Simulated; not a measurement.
A relaxed cell of PF₃ against its rivals

Atoms and cell were relaxed at zero pressure (32.0 % in volume from the start). The relaxed cell:

```
CELL_PARAMETERS angstrom
2.79133 4.83473 0.00000
-2.79133 4.83473 0.00000
0.00000 -3.22315 4.56225
ATOMIC_POSITIONS crystal
P 0.00000 0.00000 0.00000
P 0.50000 0.50000 0.50000
F 0.75021 0.74979 0.75000
F 0.25000 0.75021 0.75000
F 0.74979 0.25000 0.75000
F 0.24979 0.25021 0.25000
F 0.75000 0.24979 0.25000
F 0.25021 0.75000 0.25000
```

Space group Pm-3m (No. 221); conventional cell a = 3.949 Å, b = 3.949 Å, c = 3.949 Å, α = 90.00°, β = 90.00°, γ = 90.00°.

Method: PBE, PAW datasets, plane waves to 420 eV, 6×6×6 Γ-centred mesh, fermi-dirac occupations of width 0.100 eV. Spin: none; no U, no spin-orbit coupling.

Problem. What is its formation energy?

Solution. -1.721 eV an atom at 0 K against the elements' lowest computed crystals and the free molecules of gases, with no empirical correction.

Problem. Is it stable against splitting into other phases?

Solution. Among the phases that we computed and relaxed alike, the lowest mixture with other formulas is 10 % P + 90 % PF$_{5}$ (shares of atoms). The cell lies 605 meV an atom above it, so it would gain by splitting into them.

The start was: a known structure type with other elements put in, at an estimated volume. An invented cell need not be a known compound.

Caveats: differences under 20 meV an atom lie within the error of meshes and cutoff; the relaxation keeps the start's symmetry, so a distorted cell may lie lower; a metal without spin among anions, where moments or a distortion may lower the energy.

The run behind this (8 atoms in its input) took 2.2 min of wall time on 2 threads of Arm Neoverse V1, with a peak memory of 0.45 GiB. The command was `dft run input.yaml --threads 2 --pin off --max-ram 2560MiB --backend cpu --events-out ev --progress --plain --runs-dir out`. The host was shared with other jobs. The program was a development build.
